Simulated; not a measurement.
A trial form of RbTlS

Level of theory: DFT PBE, scalar-relativistic, plane waves, PAW. Cutoff 420 eV, Gaussian smearing, Γ-centred meshes. Cell and atoms relax first on a coarse mesh, the cell is then made exact in the group found at 0.06 to 0.08 Å, and last on a converged mesh; the steps can't lower the symmetry of their start. No spin polarisation.

The cell of RbTlS is invented: species swapped into a database cell of PtSeS (P3m1, No. 156), with Tl on the Pt sites, S on the Se sites and Rb on the S sites. Lengths were set from tabulated atomic sizes, so they are only a guess.

```cif
data_structure
_symmetry_space_group_name_H-M 'P3m1'
_symmetry_Int_Tables_number 156
_cell_length_a 4.1696
_cell_length_b 4.1696
_cell_length_c 6.1442
_cell_angle_alpha 90.000
_cell_angle_beta 90.000
_cell_angle_gamma 120.000
_cell_volume 92.51
loop_
_atom_site_label
_atom_site_type_symbol
_atom_site_symmetry_multiplicity
_atom_site_Wyckoff_symbol
_atom_site_fract_x
_atom_site_fract_y
_atom_site_fract_z
_atom_site_occupancy
Rb1 Rb 1 a 0.00000 0.00000 0.23026 1
Tl1 Tl 1 c 0.66667 0.33333 0.00807 1
S1 S 1 b 0.33333 0.66667 0.76167 1
```

Energies over the elements count from the elements' standard structures at the same level, with no fitted energy shifts.

**Question.** Describe the relaxed structure.

**Answer.** The symmetry stays P3m1 (No. 156). The volume per atom grows by 17.9 %, from 30.8 to 36.4 Å³. The shortest distance goes from 2.77 Å (Rb–Tl) to 2.93 Å (Tl–S). The end is written in a standard setting, so origin, axes and order of atoms can differ from the start's. Conventional cell: a = 4.451 Å, c = 6.359 Å. Rb has 3 S at 3.22 Å, 3 Tl at 3.97 Å, 3 Tl at 4.21 Å and 6 Rb at 4.45 Å; Tl is surrounded by 3 S at 2.93 Å, 3 Rb at 3.97 Å, 3 Rb at 4.21 Å and 6 Tl at 4.45 Å; around S lie 3 Tl at 2.93 Å and 3 Rb at 3.22 Å.

```
Rb Tl S
1.0
     4.45116    0.00000    0.00000
    -2.22558    3.85481    0.00000
     0.00000    0.00000    6.35910
Rb Tl S
1 1 1
Direct
  0.66667 0.33333 0.39015
  0.33333 0.66667 0.91504
  0.00000 0.00000 0.69481
```

**Question.** Give its energy and gap.

**Answer.** The formation energy is −0.706 eV/atom and the gap on the 6×6×4 mesh of the 3-atom cell is 1.54 eV.

It lies below the elements, which doesn't yet make it stable against other compounds or structures.

The last run used Gaussian smearing of 0.02 eV. Spin–orbit coupling, which can matter for Tl, is left out. Kohn–Sham gaps at this level usually fall short of measured ones. The missing spin–orbit coupling can work the other way here. The reference form of S is held partly by dispersion forces, which this level lacks. Symmetry constrained the relaxation, so the result can be a saddle point.

Timing: of two of the runs behind this (PBE cell relaxation; inputs of 3 atoms), the shorter took 9.9 s of wall time and the longer 20 s, on one thread of Intel Xeon Platinum 8259CL (Skylake/Cascade Lake). Launch command: `dft run input.yaml --threads 1 --pin off --max-ram 2560MiB --backend cpu --events-out ev --progress --plain --runs-dir out`. The hosts were shared, and the program was a development build.
